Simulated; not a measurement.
SrCl2 built on the CdI2 prototype, relaxed with r2SCAN+rVV10, was run under altered settings. All numbers are computed, without spin polarisation but where a row says otherwise.

```
Sr Cl
1.0
     4.40725    0.00000    0.00000
    -2.20362    3.81679    0.00000
     0.00000    0.00000    5.59607
Sr Cl
1 2
Direct
  0.00000 0.00000 0.00000
  0.33333 0.66667 0.24870
  0.66667 0.33333 0.75130
```

The base run's other keys:
```yaml
kpoints:
  mp_grid: { grid: [6, 6, 4] }
hamiltonian:
  xc: pbesol
scf:
  occupations: { method: fixed }
  n_extra_bands: 4
```

It takes 6 iterations with 1825 plane waves at 420 eV and 24 k points, and leaves a mean stress of -0.42 GPa. The gap over this mesh is 4.995 eV. It ran on 4 threads of Arm Neoverse N1 (shared host).

Outcomes, with energy and stress as changes against the base:

| setting | outcome | ΔF (meV/atom) | Δ mean stress (GPa) | gap on the mesh (eV) | iterations | wall time |
| --- | --- | --- | --- | --- | --- | --- |
| scf.n_extra_bands: 24 | converged | 0.0 | 0.00 | 4.995 | 6 | 2.1 s |
| scf.occupations: gaussian 0.001 | converged | 0.0 | 0.00 | 4.995 | 6 | 1.5 s |
| scf.occupations: cold 0.05 | converged | 0.0 | 0.00 | 4.995 | 6 | 1.4 s |
| hamiltonian.xc: lda | converged | – | -1.55 | 4.711 | 6 | 1.4 s |
| basis.ecutrho_ratio: 8 | converged | 0.0 | 0.00 | 4.995 | 6 | 1.6 s |
| kpoints.mp_grid.grid: [4, 4, 4] | converged | +0.1 | 0.00 | 4.994 | 6 | 1.1 s |
| basis.ecutwfc: 250 | converged, warned | +61 | -0.08 | 4.988 | 6 | 0.84 s |
| scf.occupations: cold 0.001 | converged | 0.0 | 0.00 | 4.995 | 6 | 1.5 s |
| scf.convergence.dr2_threshold: 1e-12 | converged | 0.0 | 0.00 | 4.994 | 10 | 1.8 s |
| scf.occupations: cold 0.2 | converged | 0.0 | 0.00 | 4.995 | 6 | 1.4 s |
| scf.occupations: fermi_dirac 0.2 | converged | 0.0 | 0.00 | 4.995 | 6 | 1.5 s |
| kpoints.mp_grid.grid: [2, 2, 2] | converged | +18.3 | +0.19 | 4.988 | 6 | 0.71 s |
| basis.ecutwfc: 750 | converged | -0.2 | 0.00 | 4.994 | 6 | 2.5 s |

A dash marks a value that wasn't obtained or can't be compared. Stress is positive in compression. The base took 1.4 s.

- hamiltonian.xc: lda. The mean stress moves by -1.55 GPa and the gap on the mesh by -0.284 eV (to 4.711). It's another functional on the same cell, so totals aren't comparable.
- basis.ecutwfc: 250. 855 plane waves in place of 1825. The free energy moves by +61 meV an atom, the mean stress by -0.08 GPa and the gap on the mesh by -0.007 eV (to 4.988). The basis is too small: these are errors of the cutoff. Warned: cutoff below recommended.
- kpoints.mp_grid.grid: [2, 2, 2]. The free energy moves by +18.3 meV an atom, the mean stress by +0.19 GPa and the gap on the mesh by -0.007 eV (to 4.988). The mesh is too coarse.

Within 1 meV an atom, 0.1 GPa and 0.005 eV of the base stay: scf.n_extra_bands: 24; scf.occupations: gaussian 0.001; scf.occupations: cold 0.05; basis.ecutrho_ratio: 8; kpoints.mp_grid.grid: [4, 4, 4]; scf.occupations: cold 0.001; scf.convergence.dr2_threshold: 1e-12; scf.occupations: cold 0.2; scf.occupations: fermi_dirac 0.2; basis.ecutwfc: 750.
